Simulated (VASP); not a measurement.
From an unnamed-code input to VASP: CsI (rocksalt)

Unnamed-code input

```yaml
crystal:
  lattice:
    - [0.0, 3.918019, 3.918019]
    - [3.918019, 0.0, 3.918019]
    - [3.918019, 3.918019, 0.0]
  atoms:
    - { symbol: Cs, position: [0.0, 0.0, 0.0] }
    - { symbol: I, position: [0.5, 0.5, 0.5] }
kpoints:
  mp_grid: { grid: [6, 6, 6] }
hamiltonian:
  xc: pbe
scf:
  occupations: { method: fermi_dirac, width: 0.02 }
relax:
  f_tol: 0.005
  cell: {}
```

**Question.** Write VASP inputs for this cell and level of theory.

**Answer.** 

INCAR

```
IBRION = 2
LASPH = .TRUE.
EDIFFG = -5E-3
SIGMA = 0.02
PREC = Accurate
ENCUT = 600
NELM = 120
EDIFF = 1E-7
GGA = PE
ISIF = 3
LREAL = .FALSE.
NSW = 40
ISMEAR = -1
NBANDS = 15
LWAVE = .FALSE.
LCHARG = .FALSE.
```

KPOINTS

```
KPOINTS created by Atomic Simulation Environment
0
Gamma
6 6 6
0 0 0
```

POSCAR

```
Cs I
 1.0000000000000000
     0.0000000000000000    3.9180190000000001    3.9180190000000001
     3.9180190000000001    0.0000000000000000    3.9180190000000001
     3.9180190000000001    3.9180190000000001    0.0000000000000000
 Cs  I
   1   1
Cartesian
  0.0000000000000000  0.0000000000000000  0.0000000000000000
  3.9180190000000001  3.9180190000000001  3.9180190000000001
```

VASP ran with the recommended PBE PAW datasets (16 valence electrons in the cell). Other inputs would serve too.

|  | unnamed code | VASP |
| --- | --- | --- |
| relaxed cell vector lengths | 5.545, 5.545, 5.545 Å | 5.560, 5.560, 5.560 Å |
| relaxed cell volume | 120.56 Å³ | 121.51 Å³ |

The two codes use different PAW datasets and cutoffs. VASP's cell holds 16 valence electrons and the unnamed code's 26.

The PBE relaxation behind this (2 atoms in its input) took 1.9 min of wall time on one MPI rank of Intel Xeon Platinum 8488C. Command: `mpirun -np 1 vasp_std`. The host was shared with other jobs, which can slow a run.
